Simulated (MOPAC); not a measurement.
# HfO2 at PM7: moving one setting at a time

Which settings matter? One reference run, then one change at a time; some changes are unwise on purpose.

Method: PM7, atoms fixed, no spin polarisation, in MOPAC 23.2.5.

### Step 1. The structure to begin with

The structure is cubic, space group Fm-3m (No. 225). The conventional cell has a = 5.058 Å, b = 5.058 Å, c = 5.058 Å, α = 90.00°, β = 90.00°, γ = 90.00°. Around Hf (site symmetry m-3m) lie 8 O at 2.19 Å. O (site symmetry -43m) is surrounded by 4 Hf at 2.19 Å.

Coordinates:

```cif
data_structure
_symmetry_space_group_name_H-M 'P 1'
_symmetry_Int_Tables_number 1
_cell_length_a 3.5768
_cell_length_b 3.5768
_cell_length_c 3.5768
_cell_angle_alpha 60.000
_cell_angle_beta 60.000
_cell_angle_gamma 60.000
_cell_volume 32.36
loop_
_atom_site_label
_atom_site_type_symbol
_atom_site_fract_x
_atom_site_fract_y
_atom_site_fract_z
_atom_site_occupancy
Hf1 Hf 0.00000 0.00000 0.00000 1
O1 O 0.25000 0.25000 0.25000 1
O2 O 0.75000 0.75000 0.75000 1
```

The structure type (fluorite) is imposed and need not be the compound's stable one.

### Step 2. The reference run

The gap of PM6 and PM7 is a difference of Hartree-Fock-like orbital energies, with no screening; it often comes out too large, and it hangs on the parameters.

File run.mop:

```
PM7 1SCF GRADIENTS AUX(PRECISION=6) THREADS=1
crystal as a cluster of 2x2x2 conventional cells

Hf 5.058365 1 0.000000 1 0.000000 1
O 6.322956 1 1.264591 1 1.264591 1
O 8.852138 1 3.793773 1 3.793773 1
Hf 7.587547 1 2.529182 1 0.000000 1
O 8.852138 1 3.793773 1 1.264591 1
O 1.264591 1 6.322956 1 3.793773 1
Hf 7.587547 1 0.000000 1 2.529182 1
O 8.852138 1 1.264591 1 3.793773 1
O 1.264591 1 3.793773 1 6.322956 1
Hf 0.000000 1 0.000000 1 0.000000 1
O 1.264591 1 1.264591 1 1.264591 1
O 3.793773 1 3.793773 1 3.793773 1
Hf 2.529182 1 2.529182 1 0.000000 1
O 3.793773 1 3.793773 1 1.264591 1
O 6.322956 1 6.322956 1 3.793773 1
Hf 5.058365 1 5.058365 1 0.000000 1
O 6.322956 1 6.322956 1 1.264591 1
O 8.852138 1 8.852138 1 3.793773 1
Hf 7.587547 1 7.587547 1 0.000000 1
O 8.852138 1 8.852138 1 1.264591 1
O 1.264591 1 1.264591 1 3.793773 1
Hf 2.529182 1 0.000000 1 2.529182 1
O 3.793773 1 1.264591 1 3.793773 1
O 6.322956 1 3.793773 1 6.322956 1
Hf 5.058365 1 2.529182 1 2.529182 1
O 6.322956 1 3.793773 1 3.793773 1
O 8.852138 1 6.322956 1 6.322956 1
Hf 7.587547 1 5.058365 1 2.529182 1
O 8.852138 1 6.322956 1 3.793773 1
O 1.264591 1 8.852138 1 6.322956 1
Hf 5.058365 1 0.000000 1 5.058365 1
O 6.322956 1 1.264591 1 6.322956 1
O 8.852138 1 3.793773 1 8.852138 1
Hf 7.587547 1 2.529182 1 5.058365 1
O 8.852138 1 3.793773 1 6.322956 1
O 1.264591 1 6.322956 1 8.852138 1
Hf 7.587547 1 0.000000 1 7.587547 1
O 8.852138 1 1.264591 1 8.852138 1
O 1.264591 1 3.793773 1 1.264591 1
Hf 0.000000 1 5.058365 1 0.000000 1
O 1.264591 1 6.322956 1 1.264591 1
O 3.793773 1 8.852138 1 3.793773 1
Hf 2.529182 1 7.587547 1 0.000000 1
O 3.793773 1 8.852138 1 1.264591 1
O 6.322956 1 1.264591 1 3.793773 1
Hf 0.000000 1 2.529182 1 2.529182 1
O 1.264591 1 3.793773 1 3.793773 1
O 3.793773 1 6.322956 1 6.322956 1
Hf 2.529182 1 5.058365 1 2.529182 1
O 3.793773 1 6.322956 1 3.793773 1
O 6.322956 1 8.852138 1 6.322956 1
Hf 5.058365 1 7.587547 1 2.529182 1
O 6.322956 1 8.852138 1 3.793773 1
O 8.852138 1 1.264591 1 6.322956 1
Hf 0.000000 1 0.000000 1 5.058365 1
O 1.264591 1 1.264591 1 6.322956 1
O 3.793773 1 3.793773 1 8.852138 1
Hf 2.529182 1 2.529182 1 5.058365 1
O 3.793773 1 3.793773 1 6.322956 1
O 6.322956 1 6.322956 1 8.852138 1
Hf 5.058365 1 5.058365 1 5.058365 1
O 6.322956 1 6.322956 1 6.322956 1
O 8.852138 1 8.852138 1 8.852138 1
Hf 7.587547 1 7.587547 1 5.058365 1
O 8.852138 1 8.852138 1 6.322956 1
O 1.264591 1 1.264591 1 8.852138 1
Hf 2.529182 1 0.000000 1 7.587547 1
O 3.793773 1 1.264591 1 8.852138 1
O 6.322956 1 3.793773 1 1.264591 1
Hf 5.058365 1 2.529182 1 7.587547 1
O 6.322956 1 3.793773 1 8.852138 1
O 8.852138 1 6.322956 1 1.264591 1
Hf 7.587547 1 5.058365 1 7.587547 1
O 8.852138 1 6.322956 1 8.852138 1
O 1.264591 1 8.852138 1 1.264591 1
Hf 0.000000 1 7.587547 1 2.529182 1
O 1.264591 1 8.852138 1 3.793773 1
O 3.793773 1 1.264591 1 6.322956 1
Hf 0.000000 1 5.058365 1 5.058365 1
O 1.264591 1 6.322956 1 6.322956 1
O 3.793773 1 8.852138 1 8.852138 1
Hf 2.529182 1 7.587547 1 5.058365 1
O 3.793773 1 8.852138 1 6.322956 1
O 6.322956 1 1.264591 1 8.852138 1
Hf 0.000000 1 2.529182 1 7.587547 1
O 1.264591 1 3.793773 1 8.852138 1
O 3.793773 1 6.322956 1 1.264591 1
Hf 2.529182 1 5.058365 1 7.587547 1
O 3.793773 1 6.322956 1 8.852138 1
O 6.322956 1 8.852138 1 1.264591 1
Hf 5.058365 1 7.587547 1 7.587547 1
O 6.322956 1 8.852138 1 8.852138 1
O 8.852138 1 1.264591 1 1.264591 1
Hf 0.000000 1 7.587547 1 7.587547 1
O 1.264591 1 8.852138 1 8.852138 1
O 3.793773 1 1.264591 1 1.264591 1
Tv 10.116729 1 0.000000 1 0.000000 1
Tv 0.000000 1 10.116729 1 0.000000 1
Tv 0.000000 1 0.000000 1 10.116729 1
```

Started as:

```console
$ mopac run.mop
```

The program printed, shortened:

```text
[...]
           Empirical Formula: O64 Hf32  =    96 atoms
[...]
     SCF FIELD WAS ACHIEVED
[...]
                                                       MOPAC v23.2.5 Linux
          FINAL HEAT OF FORMATION =      -8236.94555 KCAL/MOL =  -34463.38020 KJ/MOL
          H.o.F. per unit cell    =       -257.40455 KCAL, for 32 unit cells, unit cell = O2 Hf1
          GRADIENT NORM           =       1444.90007          =       147.46949 PER ATOM
          IONIZATION POTENTIAL    =          9.430037 EV
          HOMO LUMO ENERGIES (EV) =         -9.430 -0.001
          NO. OF FILLED LEVELS    =        256
          MOLECULAR WEIGHT        =       6735.6416         POINT GROUP:  C3v
          VOLUME OF UNIT CELL     =       1035.429 CUBIC ANGSTROMS
          DENSITY                 =         10.802 GRAMS/CC
                              A   =         10.117 ANGSTROMS
                              B   =         10.117 ANGSTROMS
                              C   =         10.117 ANGSTROMS
[...]
                             CARTESIAN COORDINATES
   1   Hf        5.058365000     0.000000000     0.000000000
   2    O        6.322956000     1.264591000     1.264591000
   3    O        8.852138000     3.793773000     3.793773000
   4   Hf        7.587547000     2.529182000     0.000000000
   5    O        8.852138000     3.793773000     1.264591000
   6    O        1.264591000     6.322956000     3.793773000
   7   Hf        7.587547000     0.000000000     2.529182000
   8    O        8.852138000     1.264591000     3.793773000
   9    O        1.264591000     3.793773000     6.322956000
  10   Hf        0.000000000     0.000000000     0.000000000
  11    O        1.264591000     1.264591000     1.264591000
  12    O        3.793773000     3.793773000     3.793773000
  13   Hf        2.529182000     2.529182000     0.000000000
[...]
              NET ATOMIC CHARGES AND DIPOLE CONTRIBUTIONS
  ATOM NO.   TYPE          CHARGE      No. of ELECS.   s-Pop       p-Pop       d-Pop
    1         Hf           1.466628        2.5334     0.42947     0.15548     1.94843
    2          O          -0.733321        6.7333     1.81244     4.92088
    3          O          -0.733334        6.7333     1.81243     4.92090
    4         Hf           1.466628        2.5334     0.42947     0.15548     1.94843
    5          O          -0.733322        6.7333     1.81244     4.92089
    6          O          -0.733336        6.7333     1.81243     4.92090
    7         Hf           1.466630        2.5334     0.42946     0.15548     1.94843
    8          O          -0.733321        6.7333     1.81244     4.92089
    9          O          -0.733333        6.7333     1.81243     4.92090
   10         Hf           1.466599        2.5334     0.42948     0.15548     1.94845
   11          O          -0.733316        6.7333     1.81244     4.92088
   12          O          -0.733363        6.7334     1.81243     4.92094
[...]
 * JOB ENDED NORMALLY *
[...]
```

It took 25 s on 1 thread of Arm Neoverse V2, shared host; peak memory 0.071 GiB.

Gap 9.43 eV. The 96 atoms of the cluster fold only a few k-points onto the zone centre, so gap and energy may not be converged in the cluster's size.

### Step 3. Change: method = RM1

Edit run.mop of step 2 so:

```diff
@@ -1,2 +1,2 @@
-PM7 1SCF GRADIENTS AUX(PRECISION=6) THREADS=1
+RM1 1SCF GRADIENTS AUX(PRECISION=6) THREADS=1
 crystal as a cluster of 2x2x2 conventional cells
```

Started as:

```console
$ mopac run.mop
```

The program printed:

```text
[... start of the log left out ...]
    88        Hf          2.5292      5.0584      7.5875
    89         O          3.7938      6.3230      8.8521
    90         O          6.3230      8.8521      1.2646
    91        Hf          5.0584      7.5875      7.5875
    92         O          6.3230      8.8521      8.8521
    93         O          8.8521      1.2646      1.2646
    94        Hf          0.0000      7.5875      7.5875
    95         O          1.2646      8.8521      8.8521
    96         O          3.7938      1.2646      1.2646

  O: (RM1): G.B. ROCHA, R.O. FREIRE, A.M.SIMAS, J.J.P. STEWART, J. COMP. CHEM. 27, 1101 (2006)
 DATA ARE NOT AVAILABLE FOR ELEMENT NO. 72

          SOME ELEMENTS HAVE BEEN SPECIFIED FOR WHICH
          NO PARAMETERS ARE AVAILABLE.  CALCULATION STOPPED.

          Parameters for some elements are missing

           Empirical Formula: O64 Hf32  =    96 atoms

 ******************************************************************************
 *                                                                            *
 *     Error and normal termination messages reported in this calculation     *
 *                                                                            *
 * Parameters for some elements are missing                                   *
 * JOB ENDED NORMALLY                                                         *
 *                                                                            *
 ******************************************************************************

 TOTAL JOB TIME:             0.00 SECONDS

 == MOPAC DONE ==
```

Run time: 0.04 s. Hardware: 1 thread of Arm Neoverse V2, shared host; peak memory 0.014 GiB.

The program refused the job: «Parameters for some elements are missing».

### Step 4. Change: CUTOFP = 10

Edit run.mop of step 3 so:

```diff
@@ -1,2 +1,2 @@
-RM1 1SCF GRADIENTS AUX(PRECISION=6) THREADS=1
+PM7 1SCF CUTOFP=10 GRADIENTS AUX(PRECISION=6) THREADS=1
 crystal as a cluster of 2x2x2 conventional cells
```

Started as:

```console
$ mopac run.mop
```

The program printed, shortened:

```text
[...]
           Empirical Formula: O64 Hf32  =    96 atoms
[...]
     SCF FIELD WAS ACHIEVED
[...]
                                                       MOPAC v23.2.5 Linux
          FINAL HEAT OF FORMATION =      -8084.18114 KCAL/MOL =  -33824.21390 KJ/MOL
          H.o.F. per unit cell    =       -252.63066 KCAL, for 32 unit cells, unit cell = O2 Hf1
          GRADIENT NORM           =       1497.30922          =       152.81848 PER ATOM
          IONIZATION POTENTIAL    =          9.273665 EV
          HOMO LUMO ENERGIES (EV) =         -9.274 -0.313
          NO. OF FILLED LEVELS    =        256
          MOLECULAR WEIGHT        =       6735.6416         POINT GROUP:  C3v
          VOLUME OF UNIT CELL     =       1035.429 CUBIC ANGSTROMS
          DENSITY                 =         10.802 GRAMS/CC
                              A   =         10.117 ANGSTROMS
                              B   =         10.117 ANGSTROMS
                              C   =         10.117 ANGSTROMS
[...]
              NET ATOMIC CHARGES AND DIPOLE CONTRIBUTIONS
  ATOM NO.   TYPE          CHARGE      No. of ELECS.   s-Pop       p-Pop       d-Pop
    1         Hf           1.406458        2.5935     0.45190     0.15625     1.98539
    2          O          -0.703237        6.7032     1.81147     4.89177
    3          O          -0.703251        6.7033     1.81146     4.89179
    4         Hf           1.406458        2.5935     0.45190     0.15625     1.98539
    5          O          -0.703238        6.7032     1.81147     4.89177
    6          O          -0.703253        6.7033     1.81146     4.89179
    7         Hf           1.406460        2.5935     0.45190     0.15625     1.98539
    8          O          -0.703237        6.7032     1.81147     4.89177
    9          O          -0.703251        6.7033     1.81146     4.89179
   10         Hf           1.406426        2.5936     0.45192     0.15625     1.98541
   11          O          -0.703232        6.7032     1.81147     4.89176
   12          O          -0.703282        6.7033     1.81146     4.89182
[...]
 * JOB ENDED NORMALLY *
[...]
```

Run time: 20 s. Hardware: 1 thread of Arm Neoverse V2, shared host; peak memory 0.068 GiB.

Against the reference run the gap moves by -0.47 eV and the energy by +69.0 meV/atom.

### Step 5. Change: method = PM3

Edit run.mop of step 4 so:

```diff
@@ -1,2 +1,2 @@
-PM7 1SCF CUTOFP=10 GRADIENTS AUX(PRECISION=6) THREADS=1
+PM3 1SCF GRADIENTS AUX(PRECISION=6) THREADS=1
 crystal as a cluster of 2x2x2 conventional cells
```

Started as:

```console
$ mopac run.mop
```

The program printed:

```text
[... start of the log left out ...]
    88        Hf          2.5292      5.0584      7.5875
    89         O          3.7938      6.3230      8.8521
    90         O          6.3230      8.8521      1.2646
    91        Hf          5.0584      7.5875      7.5875
    92         O          6.3230      8.8521      8.8521
    93         O          8.8521      1.2646      1.2646
    94        Hf          0.0000      7.5875      7.5875
    95         O          1.2646      8.8521      8.8521
    96         O          3.7938      1.2646      1.2646

  O: (PM3): J. J. P. STEWART, J. COMP. CHEM. 10, 209 (1989).
 DATA ARE NOT AVAILABLE FOR ELEMENT NO. 72

          SOME ELEMENTS HAVE BEEN SPECIFIED FOR WHICH
          NO PARAMETERS ARE AVAILABLE.  CALCULATION STOPPED.

          Parameters for some elements are missing

           Empirical Formula: O64 Hf32  =    96 atoms

 ******************************************************************************
 *                                                                            *
 *     Error and normal termination messages reported in this calculation     *
 *                                                                            *
 * Parameters for some elements are missing                                   *
 * JOB ENDED NORMALLY                                                         *
 *                                                                            *
 ******************************************************************************

 TOTAL JOB TIME:             0.00 SECONDS

 == MOPAC DONE ==
```

It took 0.04 s on 1 thread of Arm Neoverse V2, shared host; peak memory 0.014 GiB.

The program refused the job: «Parameters for some elements are missing».

### Step 6. Change: method = MNDOD

Edit run.mop of step 5 so:

```diff
@@ -1,2 +1,2 @@
-PM3 1SCF GRADIENTS AUX(PRECISION=6) THREADS=1
+MNDOD 1SCF GRADIENTS AUX(PRECISION=6) THREADS=1
 crystal as a cluster of 2x2x2 conventional cells
```

Started as:

```console
$ mopac run.mop
```

The program printed:

```text
[... start of the log left out ...]
    88        Hf          2.5292      5.0584      7.5875
    89         O          3.7938      6.3230      8.8521
    90         O          6.3230      8.8521      1.2646
    91        Hf          5.0584      7.5875      7.5875
    92         O          6.3230      8.8521      8.8521
    93         O          8.8521      1.2646      1.2646
    94        Hf          0.0000      7.5875      7.5875
    95         O          1.2646      8.8521      8.8521
    96         O          3.7938      1.2646      1.2646

  O: (MNDO): M.J.S. DEWAR, W. THIEL, J. AM. CHEM. SOC., 99, 4899, (1977)
 DATA ARE NOT AVAILABLE FOR ELEMENT NO. 72

          SOME ELEMENTS HAVE BEEN SPECIFIED FOR WHICH
          NO PARAMETERS ARE AVAILABLE.  CALCULATION STOPPED.

          Parameters for some elements are missing

           Empirical Formula: O64 Hf32  =    96 atoms

 ******************************************************************************
 *                                                                            *
 *     Error and normal termination messages reported in this calculation     *
 *                                                                            *
 * Parameters for some elements are missing                                   *
 * JOB ENDED NORMALLY                                                         *
 *                                                                            *
 ******************************************************************************

 TOTAL JOB TIME:             0.00 SECONDS

 == MOPAC DONE ==
```

Run time: 0.04 s. Hardware: 1 thread of Arm Neoverse V2, shared host; peak memory 0.014 GiB.

The program refused the job: «Parameters for some elements are missing».

### Step 7. Change: CHARGE = 2

Edit run.mop of step 6 so:

```diff
@@ -1,2 +1,2 @@
-MNDOD 1SCF GRADIENTS AUX(PRECISION=6) THREADS=1
+PM7 1SCF CHARGE=2 GRADIENTS AUX(PRECISION=6) THREADS=1
 crystal as a cluster of 2x2x2 conventional cells
```

Started as:

```console
$ mopac run.mop
```

The program printed:

```text
[... start of the log left out ...]
                              PM7 CALCULATION RESULTS

 *******************************************************************************
 *  PM7        - The PM7 Hamiltonian to be used
 *
 *
 *
 *                 CHARGE ON SYSTEM = +2
 *
 *
 *

          INFINITE SYSTEMS MUST HAVE A ZERO CHARGE ON THE UNIT CELL

          Unit cell has a charge. Correct fault and re-submit
 *
 *  Errors detected in keywords.  Job stopped here to avoid wasting time.
 *
 *******************************************************************************

 ******************************************************************************
 *                                                                            *
 *     Error and normal termination messages reported in this calculation     *
 *                                                                            *
 * Unit cell has a charge. Correct fault and re-submit                        *
 * JOB ENDED NORMALLY                                                         *
 *                                                                            *
 ******************************************************************************

 TOTAL JOB TIME:             0.00 SECONDS

 == MOPAC DONE ==
```

Wall time 0.04 s (1 thread of Arm Neoverse V2, shared host); peak memory 0.014 GiB.

The program refused the job: «Unit cell has a charge. Correct fault and re-submit».

### Step 8. Change: cluster = 1x1x1

File run.mop:

```
PM7 1SCF GRADIENTS AUX(PRECISION=6) THREADS=1
crystal as a cluster of 1x1x1 conventional cells

Hf 0.000000 1 0.000000 1 0.000000 1
O 1.264591 1 1.264591 1 1.264591 1
O 3.793773 1 3.793773 1 3.793773 1
Hf 2.529182 1 2.529182 1 0.000000 1
O 3.793773 1 3.793773 1 1.264591 1
O 1.264591 1 1.264591 1 3.793773 1
Hf 2.529182 1 0.000000 1 2.529182 1
O 3.793773 1 1.264591 1 3.793773 1
O 1.264591 1 3.793773 1 1.264591 1
Hf 0.000000 1 2.529182 1 2.529182 1
O 1.264591 1 3.793773 1 3.793773 1
O 3.793773 1 1.264591 1 1.264591 1
Tv 5.058365 1 0.000000 1 0.000000 1
Tv 0.000000 1 5.058365 1 0.000000 1
Tv 0.000000 1 0.000000 1 5.058365 1
```

Started as:

```console
$ mopac run.mop
```

The program printed:

```text
[... start of the log left out ...]
     4        Hf          2.5292      2.5292      0.0000
     5         O          3.7938      3.7938      1.2646
     6         O          1.2646      1.2646      3.7938
     7        Hf          2.5292      0.0000      2.5292
     8         O          3.7938      1.2646      3.7938
     9         O          1.2646      3.7938      1.2646
    10        Hf          0.0000      2.5292      2.5292
    11         O          1.2646      3.7938      3.7938
    12         O          3.7938      1.2646      1.2646

 General Reference for PM7:
 "Optimization of Parameters for Semiempirical Methods VI: More Modifications to the
 NDDO Approximations and Re-optimization of Parameters", J. J. P. Stewart, J. Mol. Mod., 1:32, 19 (2013)

           Empirical Formula: O8 Hf4  =    12 atoms

          Excessive size of lattice vector summation
          To avoid this problem, pack atoms more tightly in the central unit cell (try MAKPOL)
          To over-ride this safety check, add keyword 'GEO-OK'

 ******************************************************************************
 *                                                                            *
 *     Error and normal termination messages reported in this calculation     *
 *                                                                            *
 * Excessive size of lattice vector summation                                 *
 * JOB ENDED NORMALLY                                                         *
 *                                                                            *
 ******************************************************************************

 TOTAL JOB TIME:             0.00 SECONDS

 == MOPAC DONE ==
```

It took 0.04 s on 1 thread of Arm Neoverse V2, shared host; peak memory 0.014 GiB.

The program refused the job: «Excessive size of lattice vector summation».

### Step 9. Results

| change | ends | gap (eV) | energy (meV/atom) | pressure (GPa) | time |
| --- | --- | --- | --- | --- | --- |
| none | converged | 9.43 | 0 | – | 25 s |
| method = RM1 | refused | – | – | – | 0.04 s |
| CUTOFP = 10 | converged | -0.47 | +69.0 | – | 20 s |
| method = PM3 | refused | – | – | – | 0.04 s |
| method = MNDOD | refused | – | – | – | 0.04 s |
| CHARGE = 2 | refused | – | – | – | 0.04 s |
| cluster = 1x1x1 | refused | – | – | – | 0.04 s |

The first row holds values, the others changes from it. Keys are the program's: temperature in eV (tblite) or K (CP2K), cutoffs in Ry, CUTOFP in Å. CUTOFP = 10 moves the energy by +69.0 meV/atom. 5 of the 6 changes gave no result. The changed runs test settings; they are no properties of the crystal.
